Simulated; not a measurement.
**WBrCl3 (R3m)**

Theory: DFT PBE, scalar-relativistic, plane waves, PAW.

Plane waves to 420 eV, a k mesh through Γ of 6×6×6 on the computed 5-atom cell and Gaussian smearing (0.02 eV); collinear spin from starting moments 1.1 0.0 0.0 0.0 0.0 μB.

The structure is relaxed at this level of theory with its symmetry kept, and needn't be the ground state of this composition.

```yaml
crystal:
  lattice:
    - [5.56389, 3.21231, 2.46400]
    - [-5.56389, 3.21231, 2.46400]
    - [0.00000, -6.42463, 2.46400]
  atoms:
    - { symbol: W, position: [0.73267, 0.73267, 0.73267] }
    - { symbol: Br, position: [0.40866, 0.40866, 0.40866] }
    - { symbol: Cl, position: [0.05205, 0.72129, 0.72129] }
    - { symbol: Cl, position: [0.72129, 0.72129, 0.05205] }
    - { symbol: Cl, position: [0.72129, 0.05205, 0.72129] }
```

| Quantity | Value |
| --- | --- |
| Space group | R3m (No. 160) |
| Volume per atom | 52.85 Å³ |
| Formation energy from the elements' standard states (uncorrected) | -0.607 eV/atom |
| Kohn–Sham band gap | 1.04 eV |
| Orbital (Löwdin) character of the top 1 eV of the valence band | W 5d 62 %, Cl 3p 25 %, Br 4p 10 % |
| Orbital (Löwdin) character of the lowest 1 eV of the conduction band | W 5d 63 %, Cl 3p 21 %, Br 4p 8 %, unprojected 6 % |
| Bader charge by site (e) | W (1 in the cell) 1.78, Br (1 in the cell) -0.38, Cl (3 in the cell) -0.47 |
| Total moment | 2.00 μB per cell |
| Moment by site (μB) | W1 1.00, Br2 0.05, Cl3 0.06, Cl4 0.06, Cl5 0.06 |

Spin-orbit coupling is left out, which matters for the bands of heavy elements. The cell holds layers, chains or molecules and no dispersion correction was added, so their binding is poorly described.

Only this magnetic start was tried.

The cell was found from a structure generator's guess, not taken from experiment. Kohn–Sham gaps at this level usually fall short of measured ones. Löwdin shares on free-atom orbitals overweight diffuse shells in the empty bands.

Cost: of two of the runs behind this (inputs of 5 atoms), the shorter needed 95 s of wall time and the longer 4.5 min, on one thread of Arm Neoverse V2. Of these: PBE cell relaxation, 95 s. Launch command: `dft run input.yaml --threads 1 --pin off --max-ram 2560MiB --backend cpu --events-out ev --progress --plain --runs-dir out`. The hosts were shared, so the times are rough. The program was a development build.
